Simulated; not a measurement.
Molecular dynamics on a 1×1×1 supercell (4 atoms) of Mg2SO (ordering on zincblende), relaxed with r2SCAN. Forces come from PBEsol: a Langevin thermostat at fixed volume, 450 K, steps of 1.5 fs. Computed, non-magnetic; the trajectory is short and the cell small, so nothing here is a converged average. The structure comes from a prototype and may be hypothetical.

```yaml
crystal:
  lattice:
    - [1.7971240717, 1.0375700665, 6.0296711676]
    - [-1.7971240717, 1.0375700665, 6.0296711676]
    - [0.0, -2.0751401331, 6.0296711676]
  atoms:
    - { symbol: O, position: [0.0011113206, 0.0011113206, 0.0011113206] }
    - { symbol: S, position: [0.5026099124, 0.5026099124, 0.5026099124] }
    - { symbol: Mg, position: [0.6367192939, 0.6367192939, 0.6367192939] }
    - { symbol: Mg, position: [0.109559473, 0.109559473, 0.109559473] }
kpoints:
  mp_grid: { grid: [4, 4, 4] }
hamiltonian:
  xc: pbesol
scf:
  occupations: { method: fermi_dirac, width: 0.039 }
md:
  ensemble: nvt_langevin
  temperature: 450
  timestep: 1.5
  n_steps: 30
  initial_velocities: maxwell_boltzmann
  seed: 9721
```

Command: `dft run input.yaml --threads 4 --pin off --max-ram 3686MiB --backend cpu --events-out ev --progress --plain --runs-dir out`. Wall time 27 s on 4 threads of Arm Neoverse V1, on a shared host, load about 0.8 per core; peak host memory 0.4 GiB.

```
step  t (fs)  T (K)  free energy F from step 0 (meV/atom)  kinetic energy (meV/atom)  largest force (eV/Å)
   0       0    338                                   0.0                       43.6                  0.09
   1     1.5    366                                   0.4                       47.4                  0.15
   2       3    358                                   1.5                       46.2                  0.26
   3     4.5    338                                   3.4                       43.7                  0.37
   4       6    245                                   5.7                       31.6                  0.47
   5     7.5    230                                   8.2                       29.7                  0.55
   6       9    227                                  10.8                       29.3                  0.61
   7    10.5    242                                  13.4                       31.3                  0.66
   8      12    200                                  15.9                       25.9                  0.70
   9    13.5    180                                  18.6                       23.3                  0.76
  10      15    191                                  21.3                       24.7                  0.83
  11    16.5    173                                  23.8                       22.4                  0.89
  12      18    193                                  25.8                       25.0                  0.94
  13    19.5    182                                  27.6                       23.6                  0.97
  14      21    169                                  28.7                       21.9                  0.98
  15    22.5    184                                  29.4                       23.8                  0.97
  16      24    165                                  29.7                       21.4                  0.96
  17    25.5    200                                  29.6                       25.9                  0.93
  18      27    176                                  29.2                       22.7                  0.89
  19    28.5    182                                  28.8                       23.5                  0.86
  20      30    193                                  28.1                       24.9                  0.83
  21    31.5    237                                  27.3                       30.7                  0.82
  22      33    213                                  26.4                       27.5                  0.81
  23    34.5    239                                  25.0                       30.8                  0.78
  24      36    331                                  23.7                       42.8                  0.75
  25    37.5    275                                  22.9                       35.6                  0.75
  26      39    248                                  22.5                       32.0                  0.79
  27    40.5    267                                  21.8                       34.5                  0.82
  28      42    240                                  20.8                       31.1                  0.83
  29    43.5    253                                  19.8                       32.8                  0.85
  30      45    325                                  18.7                       42.1                  0.86
```

The temperature starts at 338 K, is lowest at step 16 (165 K, 24 fs) and ends at 325 K. The thermostat hasn't had time to restore it. The atoms start on their lattice sites with kinetic energy alone, so much of it first passes into potential energy. The first value is 3/4 of the setting, since velocities are drawn without the motion of the centre of mass and T is counted over all atoms. By the last step the atoms have moved 0.12 Å in the root mean square, the drift of the whole cell taken out, 0.16 Å at most.

Positions (Å) and forces (eV/Å) at step 30:
```
O    0.093  -0.062  -0.012    -0.048   0.333  -0.526
S   -0.105  -0.119   9.050     0.444   0.199  -0.037
Mg   0.140   0.048  11.476    -0.088  -0.384  -0.225
Mg  -0.034  -0.084   1.891    -0.309  -0.147   0.788
```
